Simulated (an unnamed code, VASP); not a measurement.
# Ti2C in VASP and in the unnamed code

File INCAR:

```
SYSTEM = Ti2C
PREC = Accurate ; ENCUT = 520
EDIFF = 1E-6 ; ISMEAR = 0
SIGMA = 0.1 ; LREAL = .False.
LASPH = .True. ; NELM = 80
ALGO = Normal ; ISIF = 2
LWAVE = .False. ; LCHARG = .True.
GGA = PE ; LELF = .True.
LVHAR = .True. ; NBANDS = 21
```

File KPOINTS:

```
Automatic mesh
0
Gamma
  6 6 6
  0 0 0
```

File POSCAR:

```
Ti2C
1.0
    0.0000000000      2.8148275100      2.8148275100
    2.8148275100      0.0000000000      2.8148275100
    2.8148275100      2.8148275100      0.0000000000
Ti C
2 1
Direct
    0.2500000000      0.2500000000      0.2500000000
    0.0000000000      0.0000000000      0.0000000000
    0.7500000000      0.7500000000      0.7500000000
```

Input for the unnamed code:

```yaml
crystal:
  lattice:
    - [0.0, 2.81482751, 2.81482751]
    - [2.81482751, 0.0, 2.81482751]
    - [2.81482751, 2.81482751, 0.0]
  atoms:
    - { symbol: Ti, position: [0.25, 0.25, 0.25] }
    - { symbol: Ti, position: [0.0, 0.0, 0.0] }
    - { symbol: C, position: [0.75, 0.75, 0.75] }
basis:
  ecutwfc: 420
kpoints:
  mp_grid: { grid: [6, 6, 6] }
hamiltonian:
  xc: pbe
scf:
  occupations: { method: gaussian, width: 0.1 }
  lower_state_search: "off"
output:
  forces: true
  stress: true
  eigenvalues: true
```

Alike in both runs: task single point; functional PBE; k mesh 6 × 6 × 6; occupations gaussian, width 0.1 eV; no spin polarisation.

```csv
,VASP,unnamed code
version,VASP 6.6.1,unnamed code
potentials or method,"VASP PAW PBE potentials, release 64 (Ti_sv, C)","scalar-relativistic, plane waves, PAW"
plane-wave cutoff (eV),520,420
valence electrons in the cell,28,28
```

```csv
,VASP,unnamed code,unnamed code less VASP
gap on the k mesh at the Fermi level (eV),none,none,-
pressure (GPa),-8.1,-8.2,-0.10
```

A gap of «none» marks a metal or a gap that the smearing closes. With one functional, cell and mesh, what is left measures potentials, basis and numerics.

Time and hardware:

|  | VASP | unnamed code |
| --- | --- | --- |
| wall time | not given | 2.1 s |
| run on | 1 core | 1 thread |
| processor | AMD EPYC 7R13 | Arm Neoverse V1 |
| launch command | `mpirun -np 1 vasp_std > vasp.out` | `dft run input.yaml --threads 1 --pin off --max-ram 2048MiB --backend cpu --events-out ev --progress --plain --runs-dir out` |

Each run was timed once on a shared host, so it is rough. A run may also have computed things that aren't shown. The unnamed code was a development build. These times show the scale of the cost.
